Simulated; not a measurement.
The calculation used DFT PBE, scalar-relativistic, plane waves, PAW. All cells share a 420 eV cutoff and Γ-centred k meshes spaced about 0.3 Å⁻¹ or finer (0.25 for metals, 2π included). No spin polarisation.

These are static total energies at zero pressure.

Two forms of KIr4 were relaxed alike.

A.

```cif
data_structure
_symmetry_space_group_name_H-M 'Fmmm'
_symmetry_Int_Tables_number 69
_cell_length_a 5.5431
_cell_length_b 7.1608
_cell_length_c 9.8219
_cell_angle_alpha 90.000
_cell_angle_beta 90.000
_cell_angle_gamma 90.000
_cell_volume 389.86
loop_
_atom_site_label
_atom_site_type_symbol
_atom_site_symmetry_multiplicity
_atom_site_Wyckoff_symbol
_atom_site_fract_x
_atom_site_fract_y
_atom_site_fract_z
_atom_site_occupancy
K1 K 4 b 0.50000 0.00000 0.00000 1
Ir1 Ir 8 f 0.75000 0.25000 0.25000 1
Ir2 Ir 8 i 0.00000 0.00000 0.12606 1
```

B.

```cif
data_structure
_symmetry_space_group_name_H-M 'R-3m:H'
_symmetry_Int_Tables_number 166
_cell_length_a 2.7632
_cell_length_b 2.7632
_cell_length_c 37.2403
_cell_angle_alpha 90.000
_cell_angle_beta 90.000
_cell_angle_gamma 120.000
_cell_volume 246.24
loop_
_atom_site_label
_atom_site_type_symbol
_atom_site_symmetry_multiplicity
_atom_site_Wyckoff_symbol
_atom_site_fract_x
_atom_site_fract_y
_atom_site_fract_z
_atom_site_occupancy
K1 K 3 a 0.00000 0.00000 0.00000 1
Ir1 Ir 6 c 0.66667 0.33333 0.92214 1
Ir2 Ir 6 c 0.33333 0.66667 0.86309 1
```

**Question.** Which would you expect to be lower, and how large is the difference?

**Answer.** B is lower, by 118 meV/atom. A has space group Fmmm (No. 69), 19.5 Å³/atom and no gap on its mesh; B has space group R-3m (No. 166), 16.4 Å³/atom and no gap. Counting all near atoms (those within 1.25 times the shortest distance at each site; a plus sign parts nearer from farther groups; a slash parts the counts of unlike sites), A has K 4+14, Ir 6/5+2 and B has K 6+6, Ir 12/9+3. The denser one is the lower, and pressure would at first widen the difference. Even the lower one lies +0.42 eV/atom against the reference forms of the elements (uncorrected), so neither is stable at this level. In A, K is surrounded by 4 Ir at 3.04 Å, 8 Ir at 3.34 Å and 6 Ir at 3.67–3.79 Å; Ir on a site of symmetry 222 is surrounded by 4 Ir at 2.57 Å, 2 Ir at 2.77 Å and 4 K at 3.34 Å; around Ir on a site of symmetry mm2 lie 5 Ir at 2.48–2.57 Å, 2 K at 3.04 Å, 3 K at 3.67–3.79 Å and 2 Ir at 3.69 Å. In B, K is surrounded by 6 K at 2.76 Å and 6 Ir at 3.31 Å; around Ir on its first site lie 9 Ir at 2.72–2.76 Å and 3 K at 3.31 Å; Ir on its second site has 12 Ir at 2.72–2.76 Å. Both come from trial cells of a structure search.

These runs have no spin–orbit coupling, which can matter for Ir. Trial moments fell under 0.15 μB along the way in Fmmm and R-3m; another start might hold them. Cells relaxed within their symmetry can be saddle points.

Wall times with 5 atoms in the input, where recorded: PBE single point (2 runs), 20 to 40 s each; PBE cell relaxation (2 runs), 76 s to 4.2 min each. They ran on one thread of Arm Neoverse V1. Launch command: `dft run input.yaml --threads 1 --pin off --max-ram 2560MiB --backend cpu --events-out ev --progress --plain --runs-dir out`. This isn't a like-for-like benchmark. The hosts were shared, so the times are rough. The program was a development build.
